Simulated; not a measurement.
**SnS: a single-point run**

Aim: a sound single-point run of SnS. The structure is shown as the input types it. The cell is built on a prototype (zincblende) and needn't be the phase found in nature.

Program: an electronic-structure code. Level of theory: density functional or hybrid calculation with the settings of its input, plane waves (as first typed). These are calculated values, not measurements.

2 further runs of the same task are left out: 1 for a known fault of the program, 1 that didn't finish.

## 1. The starting structure

Symmetry: F-43m, No. 216, cubic system. Conventional cell: a = 6.480 Å, b = 6.480 Å, c = 6.480 Å, α = 90.00°, β = 90.00°, γ = 90.00°. Around Sn (site symmetry -43m) lie 4 S at 2.81 Å. S (site symmetry -43m) is surrounded by 4 Sn at 2.81 Å.

As a file:

```xyz
2
Lattice="0.0000 3.2401 3.2401 3.2401 0.0000 3.2401 3.2401 3.2401 0.0000" Properties=species:S:1:pos:R:3 pbc="T T T"
Sn    0.0000    0.0000    0.0000
S     1.6201    1.6201    1.6201
```

## 2. The calculation

File input.yaml:

```yaml
crystal:
  lattice:
    - [0.0, 3.240125572, 3.240125572]
    - [3.240125572, 0.0, 3.240125572]
    - [3.240125572, 3.240125572, 0.0]
  atoms:
    - { symbol: Sn, position: [0.0, 0.0, 0.0] }
    - { symbol: S, position: [0.25, 0.25, 0.25] }
kpoints:
  mp_grid: { grid: [6, 6, 6] }
hamiltonian:
  xc: pbe
scf:
  occupations: { method: fixed }
  n_extra_bands: 4
  max_iter: 56
output:
  forces: true
  stress: true
  eigenvalues: true
basis:
  ecutwfc: 80
```

Started as:

```console
$ dft run input.yaml --threads 4 --pin off --max-ram 3686MiB --backend cpu --events-out ev --progress --plain --runs-dir out
```

**Question.** How will this run end, and is anything wrong with its input?

This run ends as converged, with warnings (cutoff below recommended, metallic iterate). It gives a pressure of -27 GPa, which is large.

Look at the input: basis.ecutwfc is 80. The cutoff lies far under what these potentials need. The potentials' recommended cutoff is 420 eV.

Run again and compare: delete basis.ecutwfc (the default then holds).

Run times: of two timed runs behind this (inputs of 2 atoms), the shorter needed 1 s of wall time and the longer 1.6 s, on 4 threads (processor not recorded). Of these: PBE single point, 1.6 s. The program was a development build.
